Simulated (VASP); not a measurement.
The system is CoS.

```
Co S
1.0
     3.10980    0.00000    0.00000
     0.00000    3.10980    0.00000
     0.00000    0.00000    3.10980
Co S
1 1
Cartesian
  0.0000 0.0000 0.0000
  1.5549 1.5549 1.5549
```

Measurements of this composition are mostly on another form, of space group No. 194.

Base run:

| Item | Value |
| --- | --- |
| Program | VASP 6.6.1 |
| Functional | PBEsol |
| Potentials or basis | VASP PAW PBE potentials, release 64 (Co, S) |
| Cutoff | 520 eV |
| k mesh | 6 × 6 × 6 |
| Occupations | gaussian, width 0.05 eV |
| Spin | collinear spin, ferromagnetic start |
| Starting moments | [2.0, 0.0] μB |
| Fixed moment | 4 μB |
| Hubbard terms | Co d U = 7 eV |

Its results: pressure 5.2 GPa; site moments Co +3.08; S +0.45 μB.

Task: The run is repeated on the same cell with these changes: hubbard terms from Co d U = 7 eV to Co d U = 4 eV; further incar settings from ALGO = Normal; EDIFF = 1e-07; NBANDS = 18 to ALGO = Normal; EDIFF = 1e-06; NBANDS = 18. What comes out?

Result: Pressure 4.1 GPa; site moments Co +2.98; S +0.51 μB.

Caveats: the moment is held away from its start; the PAW data sets were made with another functional, which shifts forces and pressure a little; the total moment is fixed, so each spin has its own Fermi level; a cell with one magnetic atom can't hold antiferromagnetic order, which such compounds often take.

Cost: of two timed runs behind this (PBEsol+U single point; inputs of 2 atoms), the shorter took 10 s of wall time and the longer 11 s, on one MPI rank of AMD EPYC 9R45 (Zen 5). Launch command: `mpirun -np 1 vasp_std > vasp.out`. The hosts were shared with other jobs, which can slow a run.
